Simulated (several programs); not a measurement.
# Many methods on one cell: SiGe (ordering on diamond)

SiGe as one 4-atom ordering (R-3m) on the diamond lattice, relaxed with r2SCAN in the unnamed code, was computed with several methods. Space group R-3m (No. 166), trigonal; a = 3.925 Å, c = 19.232 Å in the conventional setting, 21.39 Å³ an atom. Si is surrounded by 3 Si at 2.39 Å and 1 Ge at 2.40 Å; Ge is surrounded by 1 Si at 2.40 Å and 3 Ge at 2.42 Å. These are computed values for a spin-unpolarised cell that may be hypothetical; none is a measurement.

```yaml
crystal:
  lattice:
    - [1.96272, 1.13318, 6.41060]
    - [-1.96272, 1.13318, 6.41060]
    - [0.00000, -2.26635, 6.41060]
  atoms:
    - { symbol: Si, position: [0.18612, 0.18612, 0.18612] }
    - { symbol: Ge, position: [0.68898, 0.68898, 0.68898] }
    - { symbol: Si, position: [0.81388, 0.81388, 0.81388] }
    - { symbol: Ge, position: [0.31102, 0.31102, 0.31102] }
```

Gaps and times are for a single point on this cell; volume and bulk modulus come from each method's own relaxation or energy curve at fixed shape, which is too stiff where a cell has free coordinates or axes. Times are rough, from shared hosts (Arm Neoverse V1; NVIDIA H100 80GB HBM3), and each method has its own mesh and cell size. A dagger marks a closed or tiny gap in a crystal that DFT finds insulating: a failure of the method or a wrong SCF state. A double dagger marks a value from a curve with shape and coordinates held. A star marks a curve whose lowest point is an end point. PM7 (MOPAC), GFN1-xTB (tblite), GFN2-xTB (tblite) treat a cluster of cells at its zone centre, which samples few k points: where these miss a band edge, the gap comes out too large for that reason alone. Gaps from k meshes are read at a limited set of points (mesh, symmetry points, PBE's band edges), so each method's own least gap may be somewhat smaller. Force fields have no electrons; where one was fitted to this phase, its volume and modulus reflect the fit. xTB and the PM methods were fitted mostly to molecules, and can miss a solid's gap by electronvolts. Minimal bases can be far off for gaps. Times of the plane-wave ladder aren't listed, since it ran on unlike processors and cards. GLLB-SC's gap includes the derivative discontinuity. G0W0 is at finite bands, cutoff and mesh. d marks a direct gap, i an indirect one (no mark: not told apart), a dash a value that wasn't computed or didn't pass its checks.

| method | kind | gap (eV) | own volume (Å³/atom) | bulk modulus (GPa) | atoms computed | processor time |
| --- | --- | --- | --- | --- | --- | --- |
| SiCGe.tersoff (LAMMPS) | force field | – | 21.27 | 86‡ | 4 | – |
| light PBE (260 eV and a coarse mesh) | light plane-wave | 0.43 i | – | – | 4 | 1.6 s |
| PBE | semilocal | 0.43 i | 21.99 | 75‡ | 4 | – |
| PBE/single zeta (GPAW) | small basis | 0.73 d | – | – | 4 | – |
| PBE/SZV (CP2K) | small basis | 1.65 d | 21.90‡ | 88‡ | 4 | – |
| GFN1-xTB (tblite) | tight binding | 0.13† | 23.53*‡ | 70*‡ | cluster | – |
| GFN2-xTB (tblite) | tight binding | 1.12 | 20.80‡ | 80‡ | cluster | – |
| r2SCAN | semilocal | 0.64 i | 21.39 | 85‡ | 4 | – |
| PBE/DZVP (CP2K) | small basis | 0.40 i | 22.09‡ | 74‡ | 4 | – |
| G0W0@r2SCAN (180 eV screening cutoff) | many-body | 0.97 | – | – | 4 | – |
| GLLB-SC (GPAW) | model potential | 0.78 | – | – | 4 | – |
| G0W0@PBE (260 eV screening cutoff) | many-body | 0.96 | – | – | 4 | – |
| PM7 (MOPAC) | semi-empirical | 4.20 | – | – | cluster | – |

Against r2SCAN (0.64 eV) and with closed or daggered gaps left aside, the nearest gap at the points sampled is that of PBE/single zeta (GPAW) (+0.09 eV) and the farthest that of PM7 (MOPAC) (+3.56 eV). r2SCAN is only a yardstick of convenience: semilocal gaps usually lie below measured ones, which GLLB-SC and hybrids aim to mend.

Volumes against r2SCAN's: SiCGe.tersoff (LAMMPS) -0.5 %, PBE +2.8 %.

The runs are scalar-relativistic, without spin-orbit coupling.
